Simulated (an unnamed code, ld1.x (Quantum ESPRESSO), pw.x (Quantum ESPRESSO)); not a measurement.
**From atom to crystal: PAW potential for rubidium**

```
Element                 : Rb
Generator               : ld1.x (Quantum ESPRESSO) 7.5
Type                    : PAW
Functional              : LDA (PW92)
Relativity              : scalar-relativistic
Frozen core             : [Ar] 3d10
Valence charge          : 9
Reference configuration : 4s2 4p6 5s1 5p0
Partial waves           : 4s (bound): rcut 2.05, rcutus 2.45 bohr; 5s (bound): rcut 2.05, rcutus 2.45 bohr; 4p (bound): rcut 2.35, rcutus 2.60 bohr; 5p (bound, empty): rcut 2.35, rcutus 2.60 bohr; 4d channel at 0.4 Ry: rcut 2.10, rcutus 2.55 bohr; 4d channel at 2.9 Ry: rcut 2.10, rcutus 2.55 bohr
Local potential         : all-electron potential smoothed inside 1.85 bohr (lloc = -1)
Core correction         : Bessel-smoothed model core inside 1.50 bohr
Augmentation charge     : PSQ, inside the norm-conserving radii
```

Atomic tests: largest excitation error: +25 meV (all-electron minus pseudo) for 4s1 4p6 5s1 5p0, out of 5 test configurations; lowest eigenvalue of the overlap operator: -0.26 (p channel); it is negative, so in a basis up to 400 Ry S is not positive definite; density cutoff estimated by the generator: 99 Ry.

Crystal test: diamond Rb in pw.x 7.5, no spin, 8³ k-points, Fermi–Dirac smearing 0.01 Ry, cutoffs 40/320 Ry. The lattice is a test structure that the element need not adopt, and mesh and smearing are coarse.

pw.x input:

```
&control
  calculation='scf', prefix='x', pseudo_dir='./', outdir='./tmp', tstress=.true., disk_io='none'
/
&system
  ibrav=0, nat=2, ntyp=1, ecutwfc=40, ecutrho=320, nbnd=17,
  occupations='smearing', smearing='fd', degauss=0.01
/
&electrons
  conv_thr=1e-09, mixing_beta=0.4, electron_maxstep=70
/
ATOMIC_SPECIES
Rb 1.0 Rb.UPF
CELL_PARAMETERS angstrom
  0.00000000 4.92304843 4.92304843
  4.92304843 0.00000000 4.92304843
  4.92304843 4.92304843 0.00000000
ATOMIC_POSITIONS crystal
Rb 0.0000 0.0000 0.0000
Rb 0.2500 0.2500 0.2500
K_POINTS automatic
8 8 8 0 0 0
```

```bash
pw.x < Rb.scf.in > Rb.scf.out
```

Problem. How does the run end?

Solution. Failed (cdiaghg: S matrix not positive definite). The atomic test gives a lowest overlap eigenvalue of -0.26 in the p channel. The ghost test of this file was not conclusive. Its overlap operator is not positive definite. The log shows:

```
Message from routine setup:
     using ibrav=0 with symmetry is DISCOURAGED, use correct ibrav instead
     lattice parameter (alat)  =      13.1567  a.u.
     unit-cell volume          =    1610.3821 (a.u.)^3
     number of electrons       =        18.00
     number of Kohn-Sham states=           17
     kinetic-energy cutoff     =      40.0000  Ry
     charge density cutoff     =     320.0000  Ry
     scf convergence threshold =      1.0E-09
     Exchange-correlation= SLA  PW   NOGX NOGC
     number of k points=    29  Fermi-Dirac smearing, width (Ry)=  0.0100
     iteration #  1     ecut=    40.00 Ry     beta= 0.40
     total energy              =    -465.36247594 Ry
     estimated scf accuracy    <       0.00225791 Ry
     iteration #  2     ecut=    40.00 Ry     beta= 0.40
     total energy              =    -465.36241209 Ry
     estimated scf accuracy    <       0.00042550 Ry
     iteration #  3     ecut=    40.00 Ry     beta= 0.40
     Error in routine cdiaghg (66):
     S matrix not positive definite
```
